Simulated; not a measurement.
Method: DFT PBE, scalar-relativistic, plane waves, PAW. Settings: cutoff 420 eV, Γ-centred meshes spaced at most about 0.3 Å⁻¹, and about 0.25 Å⁻¹ or finer for metals (2π included), Gaussian smearing. No spin polarisation in the final relaxations.

These are static total energies at zero pressure.

Compare these two cells of Zn₄S₃O, each relaxed at this level.

A. Space group Cmmm (No. 65), orthorhombic, a = 7.039 Å, b = 9.656 Å, c = 3.557 Å. Zn on a site of symmetry m2m has 1 O at 2.13 Å, 4 S at 2.52 Å and 1 S at 2.70 Å; around Zn on a site of symmetry 2mm lie 4 S at 2.41–2.50 Å and 2 O at 2.51 Å; S on a site of symmetry 2/m has 6 Zn at 2.41–2.52 Å; S on a site of symmetry mmm has 4 Zn at 2.50 Å and 2 Zn at 2.70 Å; O has 2 Zn at 2.13 Å and 4 Zn at 2.51 Å.

B. Space group P-4m2 (No. 115), tetragonal, a = 3.732 Å, c = 10.270 Å. Zn on its first site is surrounded by 2 O at 2.09 Å and 2 S at 2.33 Å; Zn on its second site has 4 S at 2.33–2.34 Å; around S on a site of symmetry 2mm lie 4 Zn at 2.33 Å; S on a site of symmetry -4m2 is surrounded by 4 Zn at 2.34 Å; around O lie 4 Zn at 2.09 Å.

Problem. Which is lower in energy, and by how much?

Solution. B is lower, by 0.33 eV/atom. A has S and O ordered on rock salt sites, space group Cmmm (No. 65), 15.1 Å³/atom and no gap on its mesh; B has S and O ordered on zinc blende sites, space group P-4m2 (No. 115), 17.9 Å³/atom and a gap of 1.35 eV. The shortest distance is 2.13 Å (Zn–O) in A and 2.09 Å (Zn–O) in B. The lower one is the more open, so pressure narrows the difference. Both come from invented guesses.

Kohn–Sham gaps at this level usually fall short of measured ones. The zero gap of Cmmm may come from the functional, which often closes small gaps. With atoms moved at random, P-4m2 came back. Other cells relaxed within their symmetry can be saddle points.

Timing: of two of the runs behind this (PBE cell relaxation; inputs of 8 atoms), the shorter took 33 s of wall time and the longer 62 s, on one thread of AMD EPYC 9R45 (Zen 5). Launch command: `dft run input.yaml --threads 1 --pin off --max-ram 2560MiB --backend cpu --events-out ev --progress --plain --runs-dir out`. The hosts were shared with other jobs. The program was a development build.
